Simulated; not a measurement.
All numbers below come from DFT PBE, scalar-relativistic, plane waves, PAW. Settings: cutoff 420 eV, Γ-centred meshes spaced at most about 0.3 Å⁻¹, and about 0.25 Å⁻¹ or finer for metals (2π included), Gaussian smearing. No spin polarisation.

These are static total energies at zero pressure.

Question: Order these relaxed structures of La2SnO4 by energy, lowest first, with the energy over the lowest of them.
A.

```xyz
7
Lattice="-2.0461 2.0461 7.2891 2.0461 -2.0461 7.2891 2.0461 2.0461 -7.2891" Properties=species:S:1:pos:R:3 pbc="T T T"
La    0.0000    0.0000    5.3199
La    0.0000    0.0000   10.0855
Sn    0.0000    0.0000    0.4373
O     0.0000    2.0461    6.8680
O     2.0461    0.0000    6.8680
O     2.0461    0.0000    3.8707
O     0.0000    2.0461    3.8707
```

B.

```xyz
7
Lattice="1.9430 1.1218 9.0731 -1.9430 1.1218 9.0731 0.0000 -2.2436 9.0731" Properties=species:S:1:pos:R:3 pbc="T T T"
La    0.0000    0.0000    6.1268
La    0.0000    0.0000   21.0924
Sn    0.0000    0.0000    0.0000
O     0.0000    0.0000    3.6434
O     0.0000    0.0000   23.5758
O     0.0000    0.0000   10.5142
O     0.0000    0.0000   16.7050
```

C.

```xyz
7
Lattice="-2.1442 2.1442 6.3507 2.1442 -2.1442 6.3507 2.1442 2.1442 -6.3507" Properties=species:S:1:pos:R:3 pbc="T T T"
La    0.0000    0.0000    4.3326
La    0.0000    0.0000    8.3688
Sn    0.0000    0.0000    0.0000
O     0.0000    2.1442    0.0000
O     2.1442    0.0000    0.0000
O     0.0000    2.1442    3.1754
O     2.1442    0.0000    3.1754
```

D.

```xyz
7
Lattice="3.9579 0.0000 0.0000 1.9708 3.4492 0.0000 0.0265 0.2342 9.4306" Properties=species:S:1:pos:R:3 pbc="T T T"
La    5.0909    2.8422    6.2812
La    1.1416    0.5634    3.1749
Sn    3.1275    0.5961    0.0263
O     5.0915    2.8582    3.8283
O     1.1409    0.5736    5.5879
O     3.1128    1.7585    1.7057
O     3.1183    1.8582    7.6875
```

Answer: A (0 meV/atom), D (11 meV/atom), B (90 meV/atom), C (154 meV/atom). Forms: A I4mm; D P1; B R-3m; C I4/mmm. Counting O atoms around La and Sn (those within 1.25 times the shortest such distance or 1.15 times the sum of covalent radii, 1.27 where that leaves under three; a plus sign parts nearer from farther groups; the shortest distance is added where it exceeds 1.18 times the sum of covalent radii; a slash parts the counts of unlike sites): A has La 4/8, Sn 4; D has La 4+3/7, Sn 2; B has La 7, Sn 6 from 2.7 Å; C has La 4+4, Sn 4. Origin: A, B and C, invented; D, invented, then shaken at random and relaxed again.

For metals, differences of a few meV/atom aren't resolved. Cells relaxed within their symmetry can be saddle points. Some candidate types were left out of the draw beforehand, so a known form may be missing.
